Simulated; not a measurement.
# Forms of Be₃CdS₄: one energy to predict

These are results of DFT PBE, scalar-relativistic, plane waves, PAW, not measurements. Settings: cutoff 420 eV, Γ-centred meshes spaced at most about 0.3 Å⁻¹ (2π included), Gaussian smearing. No spin polarisation.

These are static total energies at zero pressure. Rows are sorted by volume; energies count from the lowest form computed. Coordination counts S atoms around Be and Cd (those within 1.25 times the shortest such distance or 1.15 times the sum of covalent radii, 1.27 where that leaves under three).

```csv
row,form,source,atoms,coordination,V (Å³/atom),gap on mesh (eV),ΔE (meV/atom)
1,Pmn2_1,invented,16,"Be 4, Cd 4",16.9,3.22,0
2,I-42m,invented,8,"Be 4, Cd 4",16.9,3.20,18
3,P-4m2,invented,8,"Be 4, Cd 4",16.9,2.83,?
4,P3m1,invented,8,"Be 4, Cd 4",17.0,1.92,67
5,P-43m,invented,8,"Be 4, Cd 4",17.1,3.25,58
```

The cell of row 3:

Space group P-4m2 (No. 115). a = 3.573 Å, b = 3.573 Å, c = 10.598 Å, α = 90.00°, β = 90.00°, γ = 90.00°
| atom | site | symmetry | x | y | z |
| --- | --- | --- | --- | --- | --- |
| Be | 2f | 2mm. | 0.5000 | 0.5000 | 0.2759 |
| Be | 1d | -4m2 | 0.0000 | 0.0000 | 0.5000 |
| Cd | 1a | -4m2 | 0.0000 | 0.0000 | 0.0000 |
| S | 2g | 2mm. | 0.5000 | 0.0000 | 0.1671 |
| S | 2g | 2mm. | 0.5000 | 0.0000 | 0.6118 |

**Question.** Estimate the missing energy, and say where the row ranks.

**Answer.** 16 meV/atom, which puts it above row 1 and level, within the accuracy, with row 2. Counting S atoms around Be and Cd, row 3 and the lowest form (row 1) both have Be 4, Cd 4.

An observed structure of this formula, if there is one, may be missing.

Kohn–Sham gaps at this level usually fall short of measured ones. Cells relaxed within their symmetry can be saddle points. Some candidate types were left out of the draw beforehand, so a known form may be missing.
